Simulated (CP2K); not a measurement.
# ZrS2 at PBE/SZV: moving one setting at a time, part 2 of 2

Aim: start from a run with usual settings and see what each changed setting does to the results.

CP2K 2026.2.

**6. Change: ELECTRONIC_TEMPERATURE = 50**

Contents of run.inp:

```
&GLOBAL
 PROJECT run
 RUN_TYPE ENERGY_FORCE
 PRINT_LEVEL LOW
&END GLOBAL
&FORCE_EVAL
 METHOD QS
 STRESS_TENSOR ANALYTICAL
 &DFT
  BASIS_SET_FILE_NAME BASIS_MOLOPT
  POTENTIAL_FILE_NAME GTH_POTENTIALS
  &QS
   EXTRAPOLATION USE_GUESS
  &END QS
  &MGRID
   CUTOFF 350
   REL_CUTOFF 50
  &END MGRID
  &XC
   &XC_FUNCTIONAL PBE
   &END XC_FUNCTIONAL
  &END XC
  &KPOINTS
   SCHEME MONKHORST-PACK 5 5 3
   SYMMETRY F
   FULL_GRID F
  &END KPOINTS
  &SCF
   ADDED_MOS 9
   EPS_SCF 1e-6
   MAX_SCF 80
   &DIAGONALIZATION
   &END DIAGONALIZATION
   &MIXING
    METHOD BROYDEN_MIXING
    ALPHA 0.3
   &END MIXING
   &SMEAR
    METHOD FERMI_DIRAC
    ELECTRONIC_TEMPERATURE [K] 50
   &END SMEAR
   &PRINT
    &ITERATION_INFO
    &END ITERATION_INFO
   &END PRINT
  &END SCF
  &PRINT
   &BAND_STRUCTURE
    FILE_NAME bands.bs
    ADDED_MOS 6
    &KPOINT_SET
     UNITS B_VECTOR
     SPECIAL_POINT 0.00000000 0.00000000 0.00000000
     NPOINTS 0
    &END KPOINT_SET
    &KPOINT_SET
     UNITS B_VECTOR
     SPECIAL_POINT 0.50000000 0.00000000 0.00000000
     NPOINTS 0
    &END KPOINT_SET
    &KPOINT_SET
     UNITS B_VECTOR
     SPECIAL_POINT 0.33333333 0.33333333 0.00000000
     NPOINTS 0
    &END KPOINT_SET
    &KPOINT_SET
     UNITS B_VECTOR
     SPECIAL_POINT 0.00000000 0.00000000 0.50000000
     NPOINTS 0
    &END KPOINT_SET
    &KPOINT_SET
     UNITS B_VECTOR
     SPECIAL_POINT 0.50000000 0.00000000 0.50000000
     NPOINTS 0
    &END KPOINT_SET
    &KPOINT_SET
     UNITS B_VECTOR
     SPECIAL_POINT 0.33333333 0.33333333 0.50000000
     NPOINTS 0
    &END KPOINT_SET
    &KPOINT_SET
     UNITS B_VECTOR
     SPECIAL_POINT -0.08854200 0.04166700 0.00000000
     NPOINTS 0
    &END KPOINT_SET
    &KPOINT_SET
     UNITS B_VECTOR
     SPECIAL_POINT 0.00000000 0.50000000 0.50000000
     NPOINTS 0
    &END KPOINT_SET
   &END BAND_STRUCTURE
  &END PRINT
 &END DFT
 &SUBSYS
  &CELL
   A 3.67439908 0.00000000 0.00000000
   B -1.83719954 3.18212295 0.00000000
   C 0.00000000 -0.00000000 5.85685627
  &END CELL
  &COORD
   SCALED
   Zr 0.00000000 0.00000000 -0.00000000
   S 0.33333333 0.66666667 0.24623246
   S 0.66666667 0.33333333 0.75376754
  &END COORD
  &KIND Zr
   BASIS_SET SZV-MOLOPT-SR-GTH
   POTENTIAL GTH-PBE
  &END KIND
  &KIND S
   BASIS_SET SZV-MOLOPT-SR-GTH
   POTENTIAL GTH-PBE
  &END KIND
 &END SUBSYS
 &PRINT
  &STRESS_TENSOR
  &END STRESS_TENSOR
  &FORCES
  &END FORCES
 &END PRINT
&END FORCE_EVAL
```

On the command line:

```bash
cp2k.psmp -i run.inp
```

The log of the run, cut to the lines that bear on the results:

```text
CP2K| version string:                                       CP2K version 2026.2
[...]
                             - Atoms:                                          3
[...]
                             - Spherical basis functions:                     18
[...]
 Number of electrons:                                                         24
[...]
     1 NoMix/Diag. 0.30E+00    0.4     1.27471269       -67.2558243761 -6.73E+01
[...]
    12 Broy./Diag. 0.30E+00    0.5     0.00000015       -67.3342276428  5.92E-06
  *** SCF run converged in    12 steps ***
[...]
  Overlap energy of the core charge distribution:               0.00000000000131
  Self energy of the core charge distribution:               -134.78814974727553
  Core Hamiltonian energy:                                     32.62521894318549
  Hartree energy:                                              45.74914433738899
  Exchange-correlation energy:                                -10.92044117612457
  Electronic entropic energy:                                  -0.00000000000000
  Fermi energy:                                                 0.30238714590219
  Total energy:                                               -67.33422764282430
  Total energy (extrapolated to T->0):                        -67.33422764282430
[...]
 ENERGY| Total FORCE_EVAL ( QS ) energy [hartree]            -67.334224629214887
 FORCES| Atomic forces [hartree/bohr]
 FORCES|   Atom     x               y               z               |f|
 FORCES|      1 -5.41903062E-15 -4.11020021E-09  7.19704579E-10   4.17273537E-09
 FORCES|      2  4.90773586E-09  8.22091778E-10 -3.01121689E-02   3.01121689E-02
 FORCES|      3 -4.90772426E-09  3.28810591E-09  3.01121682E-02   3.01121682E-02
 FORCES| Sum     6.18202160E-15 -2.52789316E-15  7.33337002E-14
 FORCES| Total atomic force                                       7.36372136E-14
 STRESS| Analytical stress tensor [bar]
 STRESS|                        x                   y                   z
 STRESS|      x       -8.34965230013E+04  -1.76757939661E-01   1.78400726182E-02
 STRESS|      y       -1.76757939661E-01  -8.34967791811E+04  -2.37831392059E-02
 STRESS|      z        1.78400726182E-02  -2.37831392059E-02  -8.48602254338E+04
 STRESS| 1/3 Trace                                            -8.39511758721E+04
 STRESS| Determinant                                          -5.91619248140E+14
[...]
```

Run time: 8.4 s. Hardware: 2 threads of Arm Neoverse N1, shared host; peak memory 0.23 GiB.

Against the reference run the gap moves by 0.00 eV and the energy by 0.0 meV/atom.

**7. Change: CUTOFF = 120**

Changes to run.inp since step 6:

```diff
@@ -15,3 +15,3 @@
   &MGRID
-   CUTOFF 350
+   CUTOFF 120
    REL_CUTOFF 50
@@ -39,3 +39,3 @@
     METHOD FERMI_DIRAC
-    ELECTRONIC_TEMPERATURE [K] 50
+    ELECTRONIC_TEMPERATURE [K] 232
    &END SMEAR
```

On the command line:

```bash
cp2k.psmp -i run.inp
```

The log of the run, cut to the lines that bear on the results:

```text
CP2K| version string:                                       CP2K version 2026.2
[...]
                             - Atoms:                                          3
[...]
                             - Spherical basis functions:                     18
[...]
 Number of electrons:                                                         24
[...]
     1 NoMix/Diag. 0.30E+00    0.3     1.27310132       -67.2561511398 -6.73E+01
[...]
    12 Broy./Diag. 0.30E+00    0.5     0.00000012       -67.3345637802  7.63E-06
  *** SCF run converged in    12 steps ***
[...]
  Overlap energy of the core charge distribution:               0.00000000000131
  Self energy of the core charge distribution:               -134.78814974727553
  Core Hamiltonian energy:                                     32.62525017550922
  Hartree energy:                                              45.74906122188338
  Exchange-correlation energy:                                -10.92072543019087
  Electronic entropic energy:                                  -0.00000000015725
  Fermi energy:                                                 0.30226609541676
  Total energy:                                               -67.33456378022974
  Total energy (extrapolated to T->0):                        -67.33456378015111
[...]
 ENERGY| Total FORCE_EVAL ( QS ) energy [hartree]            -67.334560468538982
 FORCES| Atomic forces [hartree/bohr]
 FORCES|   Atom     x               y               z               |f|
 FORCES|      1 -3.24210451E-12 -4.10759249E-09  7.34795987E-10   4.17279902E-09
 FORCES|      2  1.20887438E-05 -6.97578266E-06 -3.00130620E-02   3.00130653E-02
 FORCES|      3 -1.20887412E-05  6.97989034E-06  3.00130613E-02   3.00130645E-02
 FORCES| Sum    -5.58697072E-13  8.18697908E-14  8.29357416E-12
 FORCES| Total atomic force                                       8.31277435E-12
 STRESS| Analytical stress tensor [bar]
 STRESS|                        x                   y                   z
 STRESS|      x       -8.24558312418E+04  -3.50259844257E+02   4.47446461465E+01
 STRESS|      y       -3.50259844257E+02  -8.28603284961E+04  -2.58468277603E+01
 STRESS|      z        4.47446461465E+01  -2.58468277603E+01  -8.48209489177E+04
 STRESS| 1/3 Trace                                            -8.33790362185E+04
 STRESS| Determinant                                          -5.79513005774E+14
[...]
```

Wall time 7.1 s (2 threads of Arm Neoverse N1, shared host); peak memory 0.16 GiB.

Against the reference run the gap moves by 0.00 eV and the energy by -3.0 meV/atom.

**8. Change: CHARGE = 1**

Changes to run.inp since step 7:

```diff
@@ -9,2 +9,3 @@
  &DFT
+  CHARGE 1
   BASIS_SET_FILE_NAME BASIS_MOLOPT
@@ -15,3 +16,3 @@
   &MGRID
-   CUTOFF 120
+   CUTOFF 350
    REL_CUTOFF 50
```

On the command line:

```bash
cp2k.psmp -i run.inp
```

The log of the run, cut to the lines that bear on the results:

```text
CP2K| version string:                                       CP2K version 2026.2
[...]
                             - Atoms:                                          3
[...]
                             - Spherical basis functions:                     18
[...]
 Number of electrons:                                                         23
[...]
     1 NoMix/Diag. 0.30E+00    0.3     1.12406286       -66.9734045229 -6.70E+01
[...]
    14 Broy./Diag. 0.30E+00    0.6     0.00000089       -67.5917141327 -6.10E-06
  *** SCF run converged in    14 steps ***
[...]
  Overlap energy of the core charge distribution:               0.00000000000131
  Self energy of the core charge distribution:               -134.78814974727553
  Core Hamiltonian energy:                                     31.34853123384355
  Hartree energy:                                              46.25991035827352
  Exchange-correlation energy:                                -10.41173594639410
  Electronic entropic energy:                                  -0.00027003313410
  Fermi energy:                                                 0.23558922615626
  Total energy:                                               -67.59171413269317
  Total energy (extrapolated to T->0):                        -67.59157911612611
[...]
 ENERGY| Total FORCE_EVAL ( QS ) energy [hartree]            -67.591708847764153
 FORCES| Atomic forces [hartree/bohr]
 FORCES|   Atom     x               y               z               |f|
 FORCES|      1 -4.90648612E-15  3.47925907E-09  8.01403919E-09   8.73670806E-09
 FORCES|      2  5.09235340E-09  9.14689389E-10 -2.28984362E-02   2.28984362E-02
 FORCES|      3 -5.09234384E-09 -4.39391378E-09  2.28984282E-02   2.28984282E-02
 FORCES| Sum     4.65298407E-15  3.46802923E-14 -2.68535194E-15
 FORCES| Total atomic force                                       3.50939318E-14
 STRESS| Analytical stress tensor [bar]
 STRESS|                        x                   y                   z
 STRESS|      x       -2.81751794188E+05  -1.93427993905E-01   1.60924827494E-02
 STRESS|      y       -1.93427993905E-01  -2.81751956572E+05   2.47622838564E-02
 STRESS|      z        1.60924827494E-02   2.47622838564E-02  -3.44641524443E+05
 STRESS| 1/3 Trace                                            -3.02715091735E+05
 STRESS| Determinant                                          -2.73590638853E+16
[...]
```

Wall time 9.3 s (2 threads of Arm Neoverse N1, shared host); peak memory 0.22 GiB.

A charged periodic cell is another system, so nothing is compared.

**9. Results**

This closing draws on all 2 parts.

| change | ends | gap (eV) | energy (meV/atom) | pressure (GPa) | time |
| --- | --- | --- | --- | --- | --- |
| none | converged | 0.53 | 0 | -8.4 | 8.4 s |
| EPS_SCF = 1e-9 | converged | 0.00 | 0.0 | 0.0 | 12 s |
| KPOINTS = 4x4x4 | converged | +0.04 | -27.5 | -0.1 | 8.6 s |
| ALPHA = 0.6 | converged | 0.00 | 0.0 | 0.0 | 7.1 s |
| ELECTRONIC_TEMPERATURE = 50 | converged | 0.00 | 0.0 | 0.0 | 8.4 s |
| CUTOFF = 120 | converged | 0.00 | -3.0 | +0.1 | 7.1 s |
| CHARGE = 1 | converged | – | – | – | 9.3 s |

The first row holds values, the others changes from it. Keys are the program's: temperature in eV (tblite) or K (CP2K), cutoffs in Ry, CUTOFP in Å. Among the numerical settings, KPOINTS = 4x4x4 moves the energy most (-27.5 meV/atom). The changed runs test settings; they are no properties of the crystal.
